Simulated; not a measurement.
These are results of an electronic-structure code, DFT PBE, scalar-relativistic, plane waves, PAW, not measurements. All cells share a 420 eV cutoff and Γ-centred k meshes spaced at most about 0.3 Å⁻¹ (about 0.25 or finer for metals, 2π included). Spin is collinear in cells that carry moments; the others ran without spin or lost their moments.

All energies are static (0 K, no zero-point motion).

Question: Order these relaxed structures of Ta₂AlF₃ by energy, lowest first, with the energy over the lowest of them.
1.
(no moments)
```
Ta Al F
1.0
     4.98771    0.00000    0.00000
    -2.49385    4.31948    0.00000
     0.00000    0.00000    3.85345
Ta Al F
2 1 3
Direct
  0.66667 0.33333 0.00000
  0.33333 0.66667 0.00000
  0.00000 0.00000 0.00000
  0.00000 0.50000 0.50000
  0.50000 0.00000 0.50000
  0.50000 0.50000 0.50000
```

2.
(no moments)
```
Ta Al F
1.0
     2.94213    0.00000    0.00000
     0.00000    2.94213    0.00000
     0.00000    0.00000   12.10411
Ta Al F
2 1 3
Direct
  0.50000 0.50000 0.88212
  0.50000 0.50000 0.11788
  0.50000 0.50000 0.50000
  0.00000 0.00000 0.00000
  0.00000 0.00000 0.77647
  0.00000 0.00000 0.22353
```

3.
(parallel moments up to 0.2 μB)
```
Al Ta F
1.0
     4.42049    0.00000    0.00000
     0.00000    4.42049    0.00000
     0.00000    0.00000    4.80584
Al Ta F
1 2 3
Direct
  0.00000 0.00000 0.50000
  0.00000 0.50000 0.28916
  0.50000 0.00000 0.71084
  0.50000 0.50000 0.00000
  0.00000 0.00000 0.00000
  0.50000 0.50000 0.50000
```

4.
(no moments)
```
Ta Al F
1.0
     3.54460    0.00000    0.00000
     0.00000    3.54460    0.00000
     0.00000    0.00000   12.27708
Ta Al F
2 1 3
Direct
  0.50000 0.50000 0.00000
  0.00000 0.00000 0.50000
  0.00000 0.00000 0.00000
  0.00000 0.00000 0.65215
  0.00000 0.00000 0.34785
  0.50000 0.50000 0.50000
```

Answer: 1 (0 meV/atom), 4 (248 meV/atom), 2 (499 meV/atom), 3 (696 meV/atom). Forms: cell 1 P6/mmm; cell 4 P4/mmm; cell 2 P4/mmm; cell 3 P-4m2. Counting F atoms around Al and Ta (those within 1.25 times the shortest such distance or 1.15 times the sum of covalent radii; a plus sign parts nearer from farther groups; the shortest distance is added where it is long for a bond; a slash parts the counts of unlike sites): cell 1 has Ta 6, Al 12 from 3.2 Å; cell 4 has Ta 2+4/8+2 from 5.0 Å, Al 2 from 4.3 Å; cell 2 has Ta 8, Al 8 from 3.9 Å; cell 3 has Ta 6, Al 2 from 2.4 Å. All come from invented guesses. The lowest form computed isn't among them: it has space group R-3m (No. 166), 15.3 Å³/atom and lies 0.30 eV/atom below the best shown.

Weakly bound directions are ill-defined at this level, which has no dispersion term (P4/mmm at 25.7 Å³/atom, P4/mmm at 17.5 Å³/atom), and this can change margins and order among such cells. These runs have no spin–orbit coupling, which can matter for Ta. Another magnetic order may lie lower. Cells relaxed within their symmetry can be saddle points. Some candidate types were left out of the draw beforehand, so a known form may be missing.
